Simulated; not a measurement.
The elements of this relaxed trial crystal are hidden behind letters.

```
lattice vectors (Å)
   4.0922    0.0000    0.0000
   0.0000    4.0996    5.8098
   0.0000   -4.0996    5.8098
fractional positions
X 0.0000 0.0001 0.0001
X 0.5000 0.0000 0.4997
X 0.5000 0.4997 0.0000
Z 0.0000 0.5013 0.5013
Q 0.5000 0.3633 0.3633
Q 0.0000 0.3694 0.8913
Q 0.0000 0.8913 0.3694
Q 0.5000 0.8750 0.8750
```

These are results of DFT PBE, scalar-relativistic, plane waves, PAW, not measurements. Settings of the last relaxation (8-atom cell): 420 eV, 8×4×4 k points, Gaussian smearing of 0.02 eV, no spin polarisation.

* Space group: Amm2 (No. 38)
* Conventional cell: a = 4.092 Å, b = 8.199 Å, c = 11.620 Å
* Volume per atom: 24.37 Å³
* Density: 5.14 g/cm³
* Energy over the elements: −0.363 eV/atom
* Gap on the 8×4×4 mesh of the 8-atom cell: 1.84 eV

Energies are uncorrected and count from the elements' standard states at the same level.

Question: X is an s-block element of period 2, Z is a d-block element of period 4 and Q is a p-block element of period 5. Which elements are they?

Answer: X = Be, Z = Zn, Q = Te, so the formula is Be3ZnTe4. Density times volume gives a mean mass of 5.14 × 24.37/1.6605 = 75.4 u per atom, and this set has 75.4 u. Be on a site of symmetry mm2 has 4 Te at 2.48–2.51 Å; Zn has 4 Te at 2.60–2.61 Å; Te on a site of symmetry mm2 is surrounded by 2 Be at 2.44 Å and 2 Zn at 2.60 Å; 3 more sites not described. Other sets within the hints have nearly the same mass, so mass alone doesn't settle it; this one was computed.

These runs have no spin–orbit coupling, which can matter for Te. Kohn–Sham gaps at this level usually fall short of measured ones. The missing spin–orbit coupling can work the other way here. A structure relaxed within its symmetry needn't be a true minimum. Another cell of the same search, in I-42m, lies 12 meV/atom lower, so this cell isn't the stable form at this level.

Cost: 3 of the runs behind this (PBE cell relaxation; inputs of 8 atoms) took 12 s to 1.9 min of wall time each, on one thread of Intel Xeon 6975P-C (Granite Rapids). Launch command: `dft run input.yaml --threads 1 --pin off --max-ram 2560MiB --backend cpu --events-out ev --progress --plain --runs-dir out`. The hosts were shared, so the times are rough. The program was a development build.
